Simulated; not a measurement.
## Structures of K3Os: which is lowest?

Plane-wave DFT with scalar-relativistic PAW potentials, cutoff 420 eV, Γ-centred meshes chosen by cell and gap, Gaussian smearing with energies taken to zero width. Every cell was relaxed (cell and atoms) in a run of its own, within the symmetry of its start. Functional: PBE.

Relaxed structures (starts from databases or built by putting these elements on another compound's sites):
A. Pm-3m, 4 atoms in the computed cell, a = 5.206 Å; sites (symmetry × multiplicity) K 4/mm.m × 3, Os m-3m × 1; start: built
B. P6_3/mmc, 8 atoms in the computed cell, a = 7.628 Å, c = 5.740 Å; sites (symmetry × multiplicity) K mm2 × 6, Os -6m2 × 2; start: built
C. Pm-3n, 8 atoms in the computed cell, a = 6.508 Å; sites (symmetry × multiplicity) K -4m.2 × 6, Os m-3. × 2; start: built

Question: Rank them by energy. Could pressure change the order?

Answer:
| structure | group | E − E(lowest) (meV/atom) | V (Å³/atom) | gap on mesh (eV) |
| --- | --- | --- | --- | --- |
| B | P6_3/mmc | 0.0 | 36.16 | 0.00 |
| C | Pm-3n | 8.9 | 34.45 | 0.00 |
| A | Pm-3m | 63 | 35.28 | 0.00 |

B is lowest, 9 meV/atom under C. C is denser by 1.71 Å³/atom, so pressure favours it: ΔE/ΔV, with ΔE in eV and 1 eV/Å³ = 160.2 GPa, gives about 0.8 GPa for equal enthalpy if both cells were rigid, a rough figure since the two compress differently. Other structures may lie lower than all of these, and vibrations aren't counted.

Spin-orbit coupling is left out, which matters for the bands of heavy elements.

Cost: 3 timed runs behind this (PBE cell relaxation; inputs of 4 to 8 atoms) needed 11 to 33 s of wall time each, on one thread of Intel Xeon 6975P-C (Granite Rapids). Launch command: `dft run input.yaml --threads 1 --pin off --max-ram 2560MiB --backend cpu --events-out ev --progress --plain --runs-dir out`. The hosts were shared, and the program was a development build.
